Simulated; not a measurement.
The calculation used DFT PBE, scalar-relativistic, plane waves, PAW. Settings: cutoff 420 eV, Γ-centred meshes spaced at most about 0.3 Å⁻¹, and about 0.25 Å⁻¹ or finer for metals (2π included), Gaussian smearing. No spin polarisation.

Temperature and zero-point effects are left out.

Two forms of Sn3As were relaxed alike.

A.

Space group R-3m:H (No. 166). a = 4.094 Å, b = 4.094 Å, c = 22.430 Å, α = 90.00°, β = 90.00°, γ = 120.00°
```json
{"atom": "Sn", "site": "6c", "symmetry": "3m", "x": "0.3333", "y": "0.6667", "z": "0.9252"}
{"atom": "Sn", "site": "3b", "symmetry": "-3m", "x": "0.6667", "y": "0.3333", "z": "0.8333"}
{"atom": "As", "site": "3a", "symmetry": "-3m", "x": "0.0000", "y": "0.0000", "z": "0.0000"}
```

B.

Space group R-3m:H (No. 166). a = 8.610 Å, b = 8.610 Å, c = 10.330 Å, α = 90.00°, β = 90.00°, γ = 120.00°
| atom | site | symmetry | x | y | z |
| --- | --- | --- | --- | --- | --- |
| Sn | 18h | .m | 0.1417 | 0.8583 | 0.6142 |
| As | 6c | 3m | 0.0000 | 0.0000 | 0.2164 |

Question: Which form is favoured at zero pressure, and by what margin per atom?

Answer: B is lower, by 19 meV/atom. A has space group R-3m (No. 166), 27.1 Å³/atom and no gap on its mesh; B has space group R-3m (No. 166), 27.6 Å³/atom and no gap. Counting Sn atoms around As (those within 1.25 times the shortest such distance or 1.15 times the sum of covalent radii; a plus sign parts nearer from farther groups), A has As 6 and B has As 3+3. In A, Sn on a site of symmetry 3m is surrounded by 3 As at 2.90 Å and 3 Sn at 3.14 Å; around Sn on a site of symmetry -3m lie 6 Sn at 3.14 Å; As has 6 Sn at 2.90 Å. In B, around Sn lie 1 As at 2.74 Å and 4 Sn at 3.06–3.17 Å; around As lie 3 Sn at 2.74 Å and 3 Sn at 3.32 Å. Both come from invented guesses.

The k mesh leaves some 4 meV/atom of noise in the energy of each metallic cell. In R-3m at 27.1 Å³/atom an odd number of electrons in the primitive cell allows no gap without spin; a larger cell or a magnetic state could open one. Cells relaxed within their symmetry can be saddle points.
